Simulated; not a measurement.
Elements on the sites of an ideal bcc lattice, at a guessed lattice constant:

```
Al Ta
1.0
    -3.26482   -3.26482    3.26482
    -3.26482    3.26482   -3.26482
     1.63241   -4.89724   -4.89724
Al Ta
6 6
Direct
  0.66667 0.66667 0.66667
  0.16667 0.66667 0.66667
  0.66667 0.16667 0.66667
  0.16667 0.16667 0.66667
  0.33333 0.83333 0.33333
  0.50000 0.00000 0.00000
  0.83333 0.83333 0.33333
  0.83333 0.33333 0.33333
  0.33333 0.33333 0.33333
  0.50000 0.50000 0.00000
  0.00000 0.50000 0.00000
  0.00000 0.00000 0.00000
```

Cell and atoms were relaxed without symmetry on coarser meshes and computed once more. Method: DFT PBE, scalar-relativistic, plane waves, PAW.

Cutoff 420 eV; k points 7×7×5 on the computed 12-atom cell (Γ-centred); Gaussian smearing, width 0.10 eV; no spin polarisation.

The relaxation ran on 3×3×2 (shifted) and then 4×4×3 k points with a smearing of 0.1 eV, from sites shaken by 0.02 Å.

Q: What does the relaxation give?

A: A volume of 17.01 Å³/atom and no gap on the mesh. It lies 0.17 eV/atom below the elements' standard states (static lattices, no corrections for gases). The atoms leave their sites by 0.18 Å (root mean square) and 0.29 Å at most, and the cell stretches by up to 12.4 % at fixed volume, so the lattice hasn't survived.

```
Al Ta
1.0
    -3.63968   -3.07394    3.01207
    -3.63985    3.01149   -3.07456
     1.72722   -4.59166   -4.59252
Al Ta
6 6
Cartesian
  -3.6925 -3.1973 -3.0013
  -1.9682 -1.6044 -4.6390
  -1.7780 -4.5708 -1.5198
  -0.0534 -2.9786 -3.1583
  -3.4350 0.0767 -2.9576
  -2.0382 -1.6609 1.3908
  -5.4772 -1.5105 -1.7113
  -3.8173 -3.1736 -0.1234
  -1.8361 -1.6874 -1.4706
  -1.9099 -4.4888 -4.6893
  -3.5687 -6.0750 -3.0229
  -1.9088 -1.6543 -7.5231
```

The final mesh leaves forces up to 0.10 eV/Å and stresses up to 0.1 GPa: the relaxation ran on a coarser mesh, so the cell's shape, its bonds and its energy belong partly to that mesh.

Spin-orbit coupling is left out, which matters for the bands of heavy elements.

Cost: 2 runs of about 5.3 core-minutes in all (earlier runs that led there not counted), on Arm Neoverse V1 (shared hosts).